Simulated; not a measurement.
## Equation of state of palladium, dhcp

The calculation used DFT, LDA (PW92), plane waves (420 eV) with PAW, scalar-relativistic. (PAW data from PBE, frozen cores regenerated.)

The cell is scaled uniformly from the relaxed one, with fractional coordinates and shape fixed. Energies are extrapolated to zero smearing, pressures are those at the given smearing. Magnetic state: non-magnetic.

| V (Å³/atom) | E − E₀ (meV/atom) | P (GPa) |
| --- | --- | --- |
| 12.477 | 186.6 | 40.52 |
| 13.044 | 75.0 | 23.49 |
| 13.611 | 16.8 | 10.26 |
| 14.178 | 0.0 | -0.02 |
| 14.745 | 15.3 | -7.99 |
| 15.312 | 55.5 | -14.14 |
| 15.879 | 114.8 | -18.84 |

(1) Fit a third-order Birch-Murnaghan equation.

Answers

(1) V₀ = 14.17 Å³/atom, B₀ = 226 GPa, B₀′ = 5.3.

Cost: 7 timed runs behind this (inputs of 4 atoms) took 18 to 26 s of wall time each (median 21 s), on 2 threads of Arm Neoverse V1. The hosts were shared, so the times are rough. The program was a development build.
